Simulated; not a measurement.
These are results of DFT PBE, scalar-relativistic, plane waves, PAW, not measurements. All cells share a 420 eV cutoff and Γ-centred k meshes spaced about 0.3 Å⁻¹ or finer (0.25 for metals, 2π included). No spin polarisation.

These are static total energies at zero pressure.

Compare these two cells of PtAu₂Se₄, each relaxed at this level.

A.

```cif
data_structure
_symmetry_space_group_name_H-M 'Cmmm'
_symmetry_Int_Tables_number 65
_cell_length_a 7.9141
_cell_length_b 10.9907
_cell_length_c 3.7843
_cell_angle_alpha 90.000
_cell_angle_beta 90.000
_cell_angle_gamma 90.000
_cell_volume 329.16
loop_
_atom_site_label
_atom_site_type_symbol
_atom_site_symmetry_multiplicity
_atom_site_Wyckoff_symbol
_atom_site_fract_x
_atom_site_fract_y
_atom_site_fract_z
_atom_site_occupancy
Pt1 Pt 2 a 0.00000 0.00000 0.00000 1
Se1 Se 4 i 0.50000 0.72872 0.00000 1
Se2 Se 4 h 0.21189 0.00000 0.50000 1
Au1 Au 4 f 0.25000 0.75000 0.50000 1
```

B.

```cif
data_structure
_symmetry_space_group_name_H-M 'P4/mmm'
_symmetry_Int_Tables_number 123
_cell_length_a 7.5278
_cell_length_b 7.5278
_cell_length_c 2.8341
_cell_angle_alpha 90.000
_cell_angle_beta 90.000
_cell_angle_gamma 90.000
_cell_volume 160.60
loop_
_atom_site_label
_atom_site_type_symbol
_atom_site_symmetry_multiplicity
_atom_site_Wyckoff_symbol
_atom_site_fract_x
_atom_site_fract_y
_atom_site_fract_z
_atom_site_occupancy
Pt1 Pt 1 a 0.00000 0.00000 0.00000 1
Se1 Se 4 j 0.23082 0.23082 0.00000 1
Au1 Au 2 e 0.00000 0.50000 0.50000 1
```

Task: Which is lower in energy, and by how much?

Result: A is lower, by 213 meV/atom. A has space group Cmmm (No. 65), 23.5 Å³/atom and no gap on its mesh; B has space group P4/mmm (No. 123), 22.9 Å³/atom and no gap. Counting Se atoms around Au and Pt (those within 1.25 times the shortest such distance or 1.15 times the sum of covalent radii; the shortest distance is added where it is long for a bond), A has Pt 6, Au 6 and B has Pt 4, Au 8 from 3.0 Å. In A, Pt is surrounded by 6 Se at 2.51–2.53 Å; around Se on a site of symmetry m2m lie 1 Pt at 2.51 Å and 4 Au at 2.75 Å; around Au lie 6 Se at 2.75–2.76 Å; 1 more site not described. In B, around Pt lie 4 Se at 2.46 Å and 2 Pt at 2.83 Å; around Se lie 1 Pt at 2.46 Å, 2 Se at 2.83 Å and 4 Au at 3.02 Å; Au is surrounded by 2 Au at 2.83 Å and 8 Se at 3.02 Å. Both come from trial cells of a structure search, whose lowest cell (P2/m, 26.7 Å³/atom) lies 77 meV/atom below the lower of the two.

These runs have no spin–orbit coupling, which can matter for Au and Pt. Trial moments fell under 0.15 μB along the way in Cmmm and P4/mmm; another start might hold them. With atoms moved at random, A (by 77 meV/atom) fell into a lower structure. B had no clear such test and can be a saddle point. Some types were kept out of the candidates beforehand, so the set may lack a known form.

Wall times, where recorded: PBE single point (4 runs, 7 atoms), 54 to 55 s each on one thread; PBE cell relaxation (3 runs, 7 atoms), 3.1 to 11 min each on one thread; PBE phonon run, 16 min on 3 threads. They ran on Arm Neoverse V2. Launch command of the longest: `dft run input.yaml --threads 3 --pin off --max-ram 7680MiB --backend cpu --events-out ev --progress --plain --runs-dir out`. This isn't a like-for-like benchmark. The hosts were shared, and the program was a development build.
